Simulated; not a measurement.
input.yaml

```yaml
crystal:
  lattice:
    - [3.5048186278, 0.0, 0.0]
    - [-1.7524093139, 3.0352619674, 0.0]
    - [0.0, 0.0, 5.469675112]
  atoms:
    - { symbol: Lu, position: [0.3333333333, 0.6666666667, 0.25] }
    - { symbol: Lu, position: [0.6666666667, 0.3333333333, 0.75] }
hamiltonian:
  xc: r2scan
  pseudopotentials:
    kind: paw_fr
    paw:
      Lu: "pseudopotentials/Lu.paw"
basis:
  ecutwfc: 500
  fft_grid_basis: typed
kpoints:
  mp_grid: { grid: [10, 10, 6], shift: [0, 0, 0] }
magnetization:
  noncollinear: true
  spin_orbit: true
scf:
  occupations: { method: fermi_dirac, width: 0.1 }
```

and its output:

```
band count auto-derived: 62, from the close of a first SCF at 60 (N_el = 50.0; filled up to band 50; 60 by the electrons, moments and atoms)
Engine: dft, x86_64-unknown-linux-gnu
Pseudopotentials: kind: paw_fr
Pseudopotential: Lu, paw_fr, valence charge 25, recommended cutoff 500 eV (meta_gga) 
Functional definition: r2SCAN
  parameter k0 = 0.174
  parameter k1 = 0.065
  parameter a1 = 4.9479
  exchange = r2scan_x(k0 = k0, k1 = k1, a1 = a1)
  correlation = r2scan_c
non-collinear run that drives no moment, with spin-orbit: no starting moment large enough to seed its density (crystal.atoms[].spin), no starting occupations that ask for one, no magnetisation constraint and no magnetic field, so the semilocal B_xc is pinned to zero
Crystal: 2 atoms, lattice volume = 58.187 Å³
Basis set: ecut = 500 eV, 1459 PW (Γ), exchange–correlation on 108×108×160 points (64 copies of the dense FFT grid, shifted against one another)
Bands: 60, of which v1, the nominal top of the filled ones, is band 50 counted from 1 (49 counted from 0)
Symmetry: 24 space group operations + 24 with time reversal
Magnetic group: BNS 194.264 (UNI 1494), of the structure as read, at distance tolerance 3.9e-5 Å
k-points: 56 of 600
Projection manifold: j_resolved (fully-relativistic pseudo-atomic orbitals)
Non-local potential: Lu, projectors of the file, l = 0: 3, l = 1: 4, l = 2: 4, l = 3: 6
PAW form: soft (Blöchl's): semilocal exchange-correlation on the pseudo side does not see the compensation charge
PAW frozen core: Lu, regenerated for the run's functional (the file was generated under x = pbe(κ = 0.804, μ = 0.2195149727645171), c = pbe(β = 0.06672455060314922))
PAW one-centre angular grid: Lu, 974 points (default); XC on 224 Gauss nodes
Initial density: superposition of atomic densities (chi_scale 0.1, normalization cell)
Initial wavefunctions: pseudopotential atomic-orbital guess
Functional: x = r2scan, c = r2scan; τ floored in thin density (d = 2e-4 eV/Å³)
iter 1 solved again at ethr=3.92e-4 eV; its pass at ethr=3.10e-3 eV (dr2=1.96e-1 eV) is discarded
SCF iter   1: F=—  HF=-29437.702921 eV  |F-HF|=—  |Δ(HF+E_count)|=         —  Δρ=1.81e-2  dr2=1.96e-1  dr2_τ=2.61e-3  dr2_m=0.00e0 (ungated)  ethr=3.92e-4  |M|=0.00e0 ∫|m|=0.00e0 μB  |m|>n=0.0e0 m-floor=0.0e0 τ_xc=0.0e0  β_m=0.30  ⟨swp⟩=1.4  Hψ=10698  notcnv=0
spin=Noncollinear: Kerker preconditioning applied to the charge; magnetization (m_x, m_y, m_z) channels mix plain (no charge-response kernel on spin).
SCF iter   2: F=—  HF=-29437.791912 eV  |F-HF|=—  |Δ(HF+E_count)|=   8.90e-2  Δρ=1.61e-2  dr2=1.73e-1  dr2_τ=1.27e-3  dr2_m=0.00e0 (ungated)  ethr=3.92e-4  |M|=0.00e0 ∫|m|=0.00e0 μB  |m|>n=0.0e0 m-floor=0.0e0 τ_xc=0.0e0  β_m=0.46  ⟨swp⟩=2.2  Hψ=2940  notcnv=0
...
SCF iter   2: F=-29437.808264 eV  HF=-29437.808264 eV  |F-HF|=9.97e-10  |Δ(HF+E_count)|=   7.86e-7  Δρ=3.60e-6  dr2=1.02e-8  dr2_τ=5.92e-11  dr2_m=0.00e0 (ungated)  ethr=2.80e-11  |M|=0.00e0 ∫|m|=0.00e0 μB  |m|>n=0.0e0 m-floor=0.0e0 τ_xc=0.0e0  ⟨swp⟩=7.2  Hψ=6908  notcnv=0
SCF 2 converged in 2 iterations: F = -29437.808264 eV  dr2 = 1.02e-8
SCF converged after 11 iterations (9 of them on 60 bands)
Magnetization: |M| = 0.0000 μB,  M = (+0.0000, +0.0000, +0.0000) μB
Absolute magnetization: 0.0000 μB (∫|m|)
  site 0: m = (+0.0000, +0.0000, +0.0000) μB, |m| = 0.0000 μB  (R = 1.40 Å)
  site 1: m = (+0.0000, +0.0000, +0.0000) μB, |m| = 0.0000 μB  (R = 1.40 Å)
Free energy (F): -29437.808264 eV
Harris-Foulkes:  -29437.808264 eV  (|F-HF|=9.97e-10)
Internal energy: -29437.702519 eV  (E = F + TS)
E sigma→0 (E₀):  -29437.755392 eV
Entropy (-TS):   -0.105744 eV (-52.872 meV/atom)
Fermi energy:    13.627784 eV
--- Per-component energies (eV) ---
  E_band       = -32.514304
  E_kinetic    = 838.102066
  E_local      = -13460.500826  (includes V_loc(G=0)·N_el)
  E_nonlocal   = 1138.359067
  E_hartree    = 5638.868685
  E_xc         = -427.359560
  E_vxc        = -582.156358  (∫ρ·V_xc dr)
  E_paw        = -14717.706288  (= ΣΔE_a)
  E_vpaw       = 724.072656  (= ΣTr[D̂ρ^β])
  E_aug_tail   = 0.000020  (compensation charges beyond the density's cutoff)
  E_vtau       = 31.873153  (kinetic-family band-sum trace: ∫τ·v_τ [+ j·A + Jᵃ·Aᵃ] dr)
  E_ewald      = -8448.811615
  E_core_change = 1.345932  (= ΣΔE_core)
  E_smearing   = -0.105744  (= −TS)
  E_closure    = 0.000000  (closes the sum)
  Σ components = -29437.808264   (vs F -29437.808264, Δ=0.00e0)
--- Band table (eV; the first three rows and the last of 56) ---
  k-point 0: bands = ["-44.0665", "-44.0665", "-44.0275", "-44.0275", "-19.1043", "-19.1043", "-18.9517", "-18.9517", "-12.4618", "-12.4618", "-12.0942", "-12.0942", "-11.9913", "-11.9913", "-11.9716", "-11.9716", "7.3611", "7.3611", "7.9254", "7.9254", "7.9305", "7.9305", "7.9305", "7.9305", "7.9310", "7.9310", "7.9366", "7.9366", "7.9373", "7.9373", "9.4333", "9.4333", "9.4400", "9.4400", "9.4420", "9.4420", "9.4537", "9.4537", "9.4591", "9.4591", "9.4813", "9.4813", "9.4827", "9.4827", "9.4888", "9.4888", "11.2512", "11.2512", "14.1381", "14.1381", "15.9490", "15.9490", "16.2448", "16.2448", "16.5292", "16.5292", "16.7032", "16.7032", "17.0620", "17.0620", "17.4155", "17.4155"]
  k-point 1: bands = ["-44.0639", "-44.0639", "-44.0301", "-44.0301", "-19.0940", "-19.0940", "-18.9619", "-18.9619", "-12.4312", "-12.4312", "-12.0874", "-12.0874", "-12.0068", "-12.0068", "-11.9982", "-11.9982", "7.5750", "7.5750", "7.9253", "7.9253", "7.9294", "7.9294", "7.9304", "7.9304", "7.9315", "7.9315", "7.9370", "7.9370", "7.9378", "7.9378", "9.4347", "9.4347", "9.4360", "9.4360", "9.4440", "9.4440", "9.4521", "9.4521", "9.4561", "9.4561", "9.4815", "9.4815", "9.4868", "9.4868", "9.4915", "9.4915", "10.9479", "10.9479", "14.1627", "14.1627", "15.8577", "15.8577", "16.0877", "16.0877", "16.3349", "16.3349", "16.5373", "16.5373", "16.8467", "16.8467", "17.7698", "17.7698"]
  k-point 2: bands = ["-44.0568", "-44.0568", "-44.0373", "-44.0373", "-19.0659", "-19.0659", "-18.9897", "-18.9897", "-12.3460", "-12.3460", "-12.1013", "-12.1013", "-12.0686", "-12.0686", "-12.0172", "-12.0172", "7.9250", "7.9250", "7.9273", "7.9273", "7.9308", "7.9308", "7.9318", "7.9318", "7.9364", "7.9364", "7.9375", "7.9375", "8.1888", "8.1888", "9.4319", "9.4319", "9.4358", "9.4358", "9.4431", "9.4431", "9.4451", "9.4451", "9.4625", "9.4625", "9.4774", "9.4774", "9.4938", "9.4938", "9.4959", "9.4959", "10.1258", "10.1258", "14.4239", "14.4239", "15.6951", "15.6951", "15.7838", "15.7838", "16.0250", "16.0250", "16.1859", "16.1859", "16.4377", "16.4377", "18.5396", "18.5396"]
  k-point 55: bands = ["-44.0278", "-44.0278", "-44.0278", "-44.0278", "-19.1098", "-19.1098", "-19.1068", "-19.1068", "-12.4713", "-12.4713", "-12.3383", "-12.3383", "-12.2557", "-12.2557", "-12.1258", "-12.1258", "7.9255", "7.9255", "7.9269", "7.9269", "7.9288", "7.9288", "7.9322", "7.9322", "7.9379", "7.9379", "7.9389", "7.9389", "9.4421", "9.4421", "9.4440", "9.4440", "9.4504", "9.4504", "9.4513", "9.4513", "9.4584", "9.4584", "9.4605", "9.4605", "9.4751", "9.4751", "9.4787", "9.4787", "12.6007", "12.6007", "12.7321", "12.7321", "13.5024", "13.5024", "13.5888", "13.5888", "13.9248", "13.9248", "14.1312", "14.1312", "17.1851", "17.1851", "17.3924", "17.3924", "19.5006", "19.5006"]
```

Time and hardware: the run behind this (2 atoms in its input) took 2.3 min of wall time on one thread (processor not recorded). The program was a development build.
